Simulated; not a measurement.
The calculation used DFT PBE, scalar-relativistic, plane waves, PAW. All cells share a 420 eV cutoff and Γ-centred k meshes spaced at most about 0.3 Å⁻¹ (about 0.25 or finer for metals, 2π included). No spin polarisation.

Temperature and zero-point effects are left out.

Two forms of Hf3NbO were relaxed alike.

A.

```cif
data_structure
_symmetry_space_group_name_H-M 'Pm-3m'
_symmetry_Int_Tables_number 221
_cell_length_a 4.4604
_cell_length_b 4.4604
_cell_length_c 4.4604
_cell_angle_alpha 90.000
_cell_angle_beta 90.000
_cell_angle_gamma 90.000
_cell_volume 88.74
loop_
_atom_site_label
_atom_site_type_symbol
_atom_site_symmetry_multiplicity
_atom_site_Wyckoff_symbol
_atom_site_fract_x
_atom_site_fract_y
_atom_site_fract_z
_atom_site_occupancy
Hf1 Hf 3 c 0.00000 0.50000 0.50000 1
Nb1 Nb 1 a 0.00000 0.00000 0.00000 1
O1 O 1 b 0.50000 0.50000 0.50000 1
```

B.

```cif
data_structure
_symmetry_space_group_name_H-M 'P-62m'
_symmetry_Int_Tables_number 189
_cell_length_a 5.7404
_cell_length_b 5.7404
_cell_length_c 3.9205
_cell_angle_alpha 90.000
_cell_angle_beta 90.000
_cell_angle_gamma 120.000
_cell_volume 111.88
loop_
_atom_site_label
_atom_site_type_symbol
_atom_site_symmetry_multiplicity
_atom_site_Wyckoff_symbol
_atom_site_fract_x
_atom_site_fract_y
_atom_site_fract_z
_atom_site_occupancy
Hf1 Hf 3 f 0.38677 0.00000 0.00000 1
Nb1 Nb 1 b 0.00000 0.00000 0.50000 1
O1 O 1 a 0.00000 0.00000 0.00000 1
```

Question: Which is lower in energy, and by how much?

Answer: A is lower, by 0.99 eV/atom. A has the antiperovskite type, space group Pm-3m (No. 221), 17.7 Å³/atom and no gap on its mesh; B has space group P-62m (No. 189), 22.4 Å³/atom and no gap. Counting Hf or Nb atoms around O (for each partner element, those within 1.25 times its shortest distance or 1.15 times the sum of covalent radii, where it is the nearest in units of that sum or under 1.3), A has O 6 and B has O 5. The denser one is the lower, and pressure would at first widen the difference. In A, around Hf lie 2 O at 2.23 Å, 4 Nb at 3.15 Å and 8 Hf at 3.15 Å; around Nb lie 12 Hf at 3.15 Å; around O lie 6 Hf at 2.23 Å. In B, Hf has 1 O at 2.22 Å, 2 Nb at 2.96 Å, 4 Hf at 3.08 Å, 1 O at 3.52 Å and 4 Hf at 3.85–3.92 Å; Nb is surrounded by 2 O at 1.96 Å and 6 Hf at 2.96 Å; around O lie 2 Nb at 1.96 Å and 3 Hf at 2.22 Å. Both come from invented guesses. Checks on A: imaginary modes on a 2×2×2 q mesh (to 34i cm⁻¹).

These runs have no spin–orbit coupling, which can matter for Hf. A magnetic state wasn't ruled out in cells without spin, among them Pm-3m, P-62m. Cells relaxed within their symmetry can be saddle points.
